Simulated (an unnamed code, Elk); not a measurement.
Core-level binding energy of Sn in elemental Sn

```yaml
crystal:
  lattice:
    - [6.65777, 0.00000, 0.00000]
    - [0.00000, 6.65777, 0.00000]
    - [0.00000, 0.00000, 6.65777]
  atoms:
    - { symbol: Sn, position: [0.87500, 0.37500, 0.37500] }
    - { symbol: Sn, position: [0.37500, 0.87500, 0.37500] }
    - { symbol: Sn, position: [0.37500, 0.37500, 0.87500] }
    - { symbol: Sn, position: [0.87500, 0.87500, 0.87500] }
    - { symbol: Sn, position: [0.12500, 0.12500, 0.12500] }
    - { symbol: Sn, position: [0.62500, 0.62500, 0.12500] }
    - { symbol: Sn, position: [0.62500, 0.12500, 0.62500] }
    - { symbol: Sn, position: [0.12500, 0.62500, 0.62500] }
```

This is a prototype cell at a chosen volume, and whether it is the ground state is a separate question.

Level of theory: DFT with PBEsol, scalar-relativistic, in Elk 11.2.3 (with local patches); a Γ-centred 4×4×4 k mesh, Fermi–Dirac smearing of 0.082 eV, R·Kmax = 7, lmax = 8, sphere radii Sn 2.58 bohr, no spin polarisation. all-electron APW+lo with Dirac cores.

Spin–orbit coupling is left out of the bands (the Dirac cores keep it), which matters for the heavy atoms. Elk's basis wasn't converged run by run.

Part or all of an electron is taken from a core state of atom 1 (Sn) and put into the lowest empty bands, so the cell stays neutral. The hole repeats at 6.7 Å and is shared by both spins, which makes its energy higher than that of a spin-polarised hole, most of all for deep s shells.

```json
{"hole": "0.50 in 3d5/2", "ground-state level below the Fermi level (eV)": "464.96", "ΔE per electron (eV)": "473.32", "level below the new Fermi level (eV)": "482.10", "valence charge drawn into the sphere (e)": "0.397"}
{"hole": "1.00 in 3d5/2", "ground-state level below the Fermi level (eV)": "464.96", "ΔE per electron (eV)": "481.87", "level below the new Fermi level (eV)": "?", "valence charge drawn into the sphere (e)": "0.820"}
```

Give the missing entry: row "1.00 in 3d5/2", column "level below the new Fermi level (eV)".

498.96.

Which two entries should agree by Slater's transition-state argument, and do they?

The level at half a hole and the energy of the whole hole: 482.10 against 481.87 eV, a difference of 0.23 eV. The whole hole costs 16.9 eV more than the depth of the ground-state level.

What does the unnamed code give on PAW files with a hole dataset, in the same cell and mesh (cutoff 420 eV, files made under PBE, valence with spin)?

3d 484.63 eV. For p, d and f shells these are weighted means of the spin–orbit lines, which lie above the line of higher j. The two programs treat the hole's spin and the core's relativity in different ways, so their absolute values needn't agree.

Replace the atom by Sb (the equivalent core). How alike is the screening?

The sphere gains 0.871 e over the ground state, against 0.820 e of valence charge with the whole hole.

The f density of states in the atom's sphere (states/eV, from each run's Fermi level), which dipole absorption from the hole's shell reaches:

| E (eV) | ground state | whole hole | Z+1 |
| --- | --- | --- | --- |
| -1.0 | 0.002 | 0.000 | 0.000 |
| -0.5 | 0.001 | 0.001 | 0.001 |
| 0.0 | 0.000 | 0.003 | 0.003 |
| 0.5 | 0.001 | 0.006 | 0.006 |
| 1.0 | 0.003 | 0.006 | 0.006 |
| 1.5 | 0.006 | 0.004 | 0.004 |
| 2.0 | 0.004 | 0.005 | 0.005 |
| 2.5 | 0.004 | 0.007 | 0.006 |
| 3.0 | 0.006 | 0.007 | 0.007 |
| 3.5 | 0.007 | 0.008 | 0.007 |
| 4.0 | 0.007 | 0.010 | 0.010 |
| 4.5 | 0.008 | 0.015 | 0.014 |
| 5.0 | 0.011 | 0.010 | 0.010 |
| 5.5 | 0.011 | 0.009 | 0.009 |
| 6.0 | 0.007 | 0.015 | 0.014 |
| 6.5 | 0.013 | 0.014 | 0.014 |
| 7.0 | 0.012 | 0.021 | 0.020 |
| 7.5 | 0.014 | 0.034 | 0.031 |
| 8.0 | 0.023 | 0.033 | 0.030 |
| 8.5 | 0.032 | 0.033 | 0.030 |
| 9.0 | 0.023 | 0.051 | 0.049 |
| 9.5 | 0.036 | 0.035 | 0.035 |

Wall time of the runs with 8 atoms in the input: unnamed code, 30 s. They ran on 2 threads of Arm Neoverse V1. The times give a sense of scale. The hosts were shared, and the unnamed code was a development build.
